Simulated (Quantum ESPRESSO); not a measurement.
# KCl (Sylvite): from the cell to the phonon bands, part 4 of 5

How does KCl (Sylvite) vibrate, and is this structure a minimum?

Quantum ESPRESSO 7.5; DFT PBE, scalar-relativistic, plane waves, PseudoDojo norm-conserving pseudopotentials.

So far. Step 9 (Modes with the sum rule): The rule moves no optical mode by more than 0.1 cm⁻¹. Step 13 (The LO-TO splitting (1 0 0)): The field moves one mode, from 126 to 196 cm⁻¹; the others stay.

### Step 16. Zone-centre response, volume × 0.97

File ph.in:

```
phonons
 &inputph
    prefix='x',
    outdir='./tmp',
    fildyn='s.dyn',
    tr2_ph=1.0d-18,
    epsil=.true.,
 /
0.000000000000 0.000000000000 0.000000000000
```

On the command line:

```console
$ OMP_NUM_THREADS=1 mpirun -n 4 ph.x -nk 4 -in ph.in > ph.out
```

The program printed:

```text
[banners, grids, parts of the stress and lines that vanish by symmetry left out]
[banner, memory and clock lines left out]
Program PHONON v.7.5

     ./tmp/x.save/

     IMPORTANT: XC functional enforced from input :
     Exchange-correlation= PBE
                           (   1   4   3   4   0   0   0)
     Any further DFT definition will be discarded
     Please, verify this is what you really want

     G-vector sticks info

     Reading collected, re-writing distributed wavefunctions in ./tmp/

     Number and degeneracy of irreps per q-point
       N         xq(1)         xq(2)         xq(3)   N irreps
       1   0.000000000   0.000000000   0.000000000       2
        3   3

     Calculation of q =    0.0000000   0.0000000   0.0000000

     phonons

     bravais-lattice index     =            2
     lattice parameter (alat)  =      11.9349  a.u.
     unit-cell volume          =     425.0069 (a.u.)^3
     number of atoms/cell      =            2
     number of atomic types    =            2
     kinetic-energy cut-off    =      81.0000  Ry
     charge density cut-off    =     324.0000  Ry
     convergence threshold     =      1.0E-18
     beta                      =       0.7000
     number of iterations used =            4
     Exchange-correlation= PBE
                           (   1   4   3   4   0   0   0)

     celldm(1)=   11.93490  celldm(2)=    0.00000  celldm(3)=    0.00000
     celldm(4)=    0.00000  celldm(5)=    0.00000  celldm(6)=    0.00000

     crystal axes: (cart. coord. in units of alat)
               a(1) = ( -0.5000  0.0000  0.5000 )
               a(2) = (  0.0000  0.5000  0.5000 )
               a(3) = ( -0.5000  0.5000  0.0000 )

     reciprocal axes: (cart. coord. in units 2 pi/alat)
               b(1) = ( -1.0000 -1.0000  1.0000 )
               b(2) = (  1.0000  1.0000  1.0000 )
               b(3) = ( -1.0000  1.0000 -1.0000 )

     Atoms inside the unit cell:

     Cartesian axes

     site n.  atom      mass           positions (alat units)
        1  K      39.0983   tau(    1) = (    0.00000    0.00000    0.00000  )
        2  Cl     35.4500   tau(    2) = (   -0.50000    0.50000    0.50000  )

     Computing dynamical matrix for
                    q = (   0.0000000   0.0000000   0.0000000 )

     49 Sym.Ops. (with q -> -q+G )

     G cutoff = 1169.0218  (  41703 G-vectors)     FFT grid: ( 50, 50, 50)
     number of k points=    29
                       cart. coord. in units 2pi/alat
        k(    1) = (   0.0000000   0.0000000   0.0000000), wk =   0.0039062
        k(    2) = (  -0.1250000   0.1250000  -0.1250000), wk =   0.0312500
        k(    3) = (  -0.2500000   0.2500000  -0.2500000), wk =   0.0312500
        [... further k-points left out ...]

     PseudoPot. # 1 for K  read from file:
     ./pseudo/K.upf
     Pseudo is Norm-conserving + core correction, Zval =  9.0
     Using radial grid of 2222 points,  6 beta functions with:
                l(1) =   0
                l(2) =   0
                l(3) =   1
                l(4) =   1
                l(5) =   2
                l(6) =   2

     PseudoPot. # 2 for Cl read from file:
     ./pseudo/Cl.upf
     Pseudo is Norm-conserving + core correction, Zval =  7.0
     Using radial grid of 1028 points,  6 beta functions with:
                l(1) =   0
                l(2) =   0
                l(3) =   1
                l(4) =   1
                l(5) =   2
                l(6) =   2

     Mode symmetry, O_h (m-3m)  point group:

     Electric field:
     Dielectric constant
     Born effective charges as d Force / d E

     Atomic displacements:
     There are    2 irreducible representations

     Representation     1      3 modes -  To be done

     Representation     2      3 modes -  To be done

     Alpha used in Ewald sum =   2.8000

     Electric Fields Calculation

      iter #   1   av.it.:   6.0
      thresh= 1.000E-02 alpha_mix =  0.700 |ddv_scf|^2 =  4.244E-08

      iter #   2   av.it.:  12.2
      thresh= 2.060E-05 alpha_mix =  0.700 |ddv_scf|^2 =  6.415E-09

      iter #   3   av.it.:  11.8
      thresh= 8.010E-06 alpha_mix =  0.700 |ddv_scf|^2 =  4.682E-10

      iter #   4   av.it.:  11.2
      thresh= 2.164E-06 alpha_mix =  0.700 |ddv_scf|^2 =  1.033E-11

      iter #   5   av.it.:  11.9
      thresh= 3.214E-07 alpha_mix =  0.700 |ddv_scf|^2 =  2.148E-13

      iter #   6   av.it.:  11.8
      thresh= 4.635E-08 alpha_mix =  0.700 |ddv_scf|^2 =  1.177E-15

      iter #   7   av.it.:  11.2
      thresh= 3.431E-09 alpha_mix =  0.700 |ddv_scf|^2 =  1.449E-16

      iter #   8   av.it.:  11.6
      thresh= 1.204E-09 alpha_mix =  0.700 |ddv_scf|^2 =  6.576E-19

     End of electric fields calculation

          Dielectric constant in cartesian axis

          (       2.313048548      -0.000000000      -0.000000000 )
          (      -0.000000000       2.313048548       0.000000000 )
          (      -0.000000000       0.000000000       2.313048548 )

          Effective charges (d Force / dE) in cartesian axis without acoustic sum rule applied (asr)

           atom    1  K     Mean Z*:        1.12656
      Ex  (        1.12656       -0.00000        0.00000 )
      Ey  (       -0.00000        1.12656        0.00000 )
      Ez  (       -0.00000       -0.00000        1.12656 )
           atom    2  Cl    Mean Z*:       -1.12708
      Ex  (       -1.12708       -0.00000       -0.00000 )
      Ey  (       -0.00000       -1.12708        0.00000 )
      Ez  (       -0.00000        0.00000       -1.12708 )

          Effective charges Sum: Mean:       -0.00052
             -0.00052       -0.00000       -0.00000
             -0.00000       -0.00052       -0.00000
             -0.00000        0.00000       -0.00052

          Effective charges (d Force / dE) in cartesian axis with asr applied:
           atom    1  K     Mean Z*:        1.12682
      E*x (        1.12682        0.00000        0.00000 )
      E*y (        0.00000        1.12682        0.00000 )
      E*z (        0.00000       -0.00000        1.12682 )
           atom    2  Cl    Mean Z*:       -1.12682
      E*x (       -1.12682       -0.00000       -0.00000 )
      E*y (       -0.00000       -1.12682       -0.00000 )
      E*z (       -0.00000        0.00000       -1.12682 )

     Representation #   1 modes #   1   2   3

     Self-consistent Calculation

      iter #   1   av.it.:   6.0
      thresh= 1.000E-02 alpha_mix =  0.700 |ddv_scf|^2 =  1.633E-07

      iter #   2   av.it.:  11.9
      thresh= 4.042E-05 alpha_mix =  0.700 |ddv_scf|^2 =  2.736E-08

      iter #   3   av.it.:  11.9
      thresh= 1.654E-05 alpha_mix =  0.700 |ddv_scf|^2 =  2.520E-10

      iter #   4   av.it.:  12.1
      thresh= 1.587E-06 alpha_mix =  0.700 |ddv_scf|^2 =  1.215E-11

      iter #   5   av.it.:  12.0
      thresh= 3.486E-07 alpha_mix =  0.700 |ddv_scf|^2 =  4.759E-13

      iter #   6   av.it.:  11.8
      thresh= 6.899E-08 alpha_mix =  0.700 |ddv_scf|^2 =  2.042E-15

[...]
End of self-consistent calculation

     Convergence has been achieved

     Representation #   2 modes #   4   5   6

     Self-consistent Calculation

[...]
iter #   3   av.it.:  12.0
      thresh= 2.344E-05 alpha_mix =  0.700 |ddv_scf|^2 =  6.643E-10

      iter #   4   av.it.:  11.9
      thresh= 2.577E-06 alpha_mix =  0.700 |ddv_scf|^2 =  2.836E-11

      iter #   5   av.it.:  12.3
      thresh= 5.325E-07 alpha_mix =  0.700 |ddv_scf|^2 =  5.555E-13

      iter #   6   av.it.:  12.0
      thresh= 7.453E-08 alpha_mix =  0.700 |ddv_scf|^2 =  1.811E-15

      iter #   7   av.it.:  11.9
      thresh= 4.255E-09 alpha_mix =  0.700 |ddv_scf|^2 =  1.781E-16

      iter #   8   av.it.:  11.9
      thresh= 1.335E-09 alpha_mix =  0.700 |ddv_scf|^2 =  1.148E-18

      iter #   9   av.it.:  11.8
      thresh= 1.072E-10 alpha_mix =  0.700 |ddv_scf|^2 =  9.645E-20

     End of self-consistent calculation

     Convergence has been achieved

     Number of q in the star =    1
     List of q in the star:
          1   0.000000000   0.000000000   0.000000000

          Dielectric constant in cartesian axis

          (       2.313048548      -0.000000000      -0.000000000 )
          (      -0.000000000       2.313048548       0.000000000 )
          (      -0.000000000       0.000000000       2.313048548 )

          Effective charges (d Force / dE) in cartesian axis without acoustic sum rule applied (asr)

           atom    1  K     Mean Z*:        1.12656
      Ex  (        1.12656       -0.00000        0.00000 )
      Ey  (       -0.00000        1.12656        0.00000 )
      Ez  (       -0.00000       -0.00000        1.12656 )
           atom    2  Cl    Mean Z*:       -1.12708
      Ex  (       -1.12708       -0.00000       -0.00000 )
      Ey  (       -0.00000       -1.12708        0.00000 )
      Ez  (       -0.00000        0.00000       -1.12708 )

          Effective charges Sum: Mean:       -0.00052
             -0.00052       -0.00000       -0.00000
             -0.00000       -0.00052       -0.00000
             -0.00000        0.00000       -0.00052

          Effective charges (d Force / dE) in cartesian axis with asr applied:
           atom    1  K     Mean Z*:        1.12682
      E*x (        1.12682        0.00000        0.00000 )
      E*y (        0.00000        1.12682        0.00000 )
      E*z (        0.00000       -0.00000        1.12682 )
           atom    2  Cl    Mean Z*:       -1.12682
      E*x (       -1.12682       -0.00000       -0.00000 )
      E*y (       -0.00000       -1.12682       -0.00000 )
      E*z (       -0.00000        0.00000       -1.12682 )

     Diagonalizing the dynamical matrix

     q = (    0.000000000   0.000000000   0.000000000 )

 **************************************************************************
     freq (    1) =      -0.069092 [THz] =      -2.304650 [cm-1]
     freq (    2) =      -0.069092 [THz] =      -2.304650 [cm-1]
     freq (    3) =      -0.069092 [THz] =      -2.304650 [cm-1]
     freq (    4) =       4.059318 [THz] =     135.404274 [cm-1]
     freq (    5) =       4.059318 [THz] =     135.404274 [cm-1]
     freq (    6) =       4.059318 [THz] =     135.404274 [cm-1]
 **************************************************************************

     Mode symmetry, O_h (m-3m)  point group:

     freq (   1-   3) =         -2.3  [cm-1]   --> T_1u G_15  G_4- I
     freq (   4-   6) =        135.4  [cm-1]   --> T_1u G_15  G_4- I
```

It took 2 min on 4 MPI ranks of INTEL XEON PLATINUM 8581C at 2.10GHz (Emerald Rapids), shared host; 7.8 min of CPU time.

This step gave:

* miss of the charge sum rule: 5.20e-4 e
* largest acoustic frequency at the zone centre before the sum rule: -2.3 cm⁻¹
* highest optical zone-centre mode (no LO-TO term): 135.4 cm⁻¹
* lowest optical zone-centre mode: 135.4 cm⁻¹
* mean high-frequency dielectric constant: 2.313
* largest Born charge in size (third of the trace): 1.127 e

Born charge (rows field, columns displacement), before the sum rule (e), principal values of the symmetric part by kind of site:

```csv
atom,atoms with these values,low,middle,high,mean
K1,1,1.13,1.13,1.13,1.13
Cl2,1,-1.13,-1.13,-1.13,-1.13
```

In full for K1:

```
1.13 0.00 0.00
0.00 1.13 0.00
0.00 0.00 1.13
```

High-frequency dielectric tensor:

```
2.31 0.00 0.00
0.00 2.31 0.00
0.00 0.00 2.31
```

The highest optical mode without the LO-TO term lies at 135.4 cm⁻¹.

### Step 17. Self-consistent run for the response, volume × 1.03

File scf.in:

```
 &control
    calculation='scf',
    prefix='x',
    outdir='./tmp',
    pseudo_dir='./pseudo',
    tprnfor=.true.,
    tstress=.true.,
 /
 &system
    ibrav=2,
    celldm(1)=12.17607084,
    nat=2,
    ntyp=2,
    ecutwfc=81.0,
    occupations='fixed',
    nbnd=10,
 /
 &electrons
    conv_thr=1.0d-12,
    mixing_beta=0.7,
    electron_maxstep=100,
 /
ATOMIC_SPECIES
 K      39.0983  K.upf
 Cl     35.4500  Cl.upf
ATOMIC_POSITIONS crystal
 K      0.000000000   0.000000000   0.000000000
 Cl     0.500000000   0.500000000   0.500000000
K_POINTS automatic
 8 8 8 0 0 0
```

On the command line:

```console
$ OMP_NUM_THREADS=1 mpirun -n 4 pw.x -nk 4 -in scf.in > scf.out
```

The program printed:

```text
[banners, grids, parts of the stress and lines that vanish by symmetry left out]
[banner, memory and clock lines left out]
Program PWSCF v.7.5

[...]
kinetic-energy cutoff     =      81.0000  Ry
     charge density cutoff     =     324.0000  Ry
     scf convergence threshold =      1.0E-12
[...]
Exchange-correlation= PBE
                           (   1   4   3   4   0   0   0)
[...]
48 Sym. Ops., with inversion, found
[...]
number of k points=    29
[...]
End of self-consistent calculation
[...]
highest occupied, lowest unoccupied level (ev):     0.4505    5.4043
!    total energy              =     -93.19711471 Ry
[...]
convergence has been achieved in  11 iterations
[...]
atom    1 type  1   force =     0.00000000   -0.00000000   -0.00000000
     atom    2 type  2   force =    -0.00000000    0.00000000    0.00000000
     Total force =     0.000000     Total SCF correction =     0.000000
[...]
total   stress  (Ry/bohr**3)                   (kbar)     P=       -4.48
[...]
XML data file, charge density, pseudopotentials, collected wavefunctions
```

Wall time 8.6 s (4 MPI ranks); 34 s of CPU time.

Read from the output:

| Property | Result |
| --- | --- |
| volume per atom | 33.44 Å³ |
| pressure | -0.4480 GPa |
| gap on the k-mesh | 4.954 eV |

(Continued in part 5 of 5.)

[Host names and launcher messages were left out of these logs when they were recorded.]

[Logs are printed without paths, hosts, clocks, repeated set-up lines and the standing remarks that a program may print on its own settings, such as how far it seeks lower states.]

[Hosts, paths, dates, database ids (printed as entryN), source tags and the programs' standing remarks are cut or masked in the printed files.]
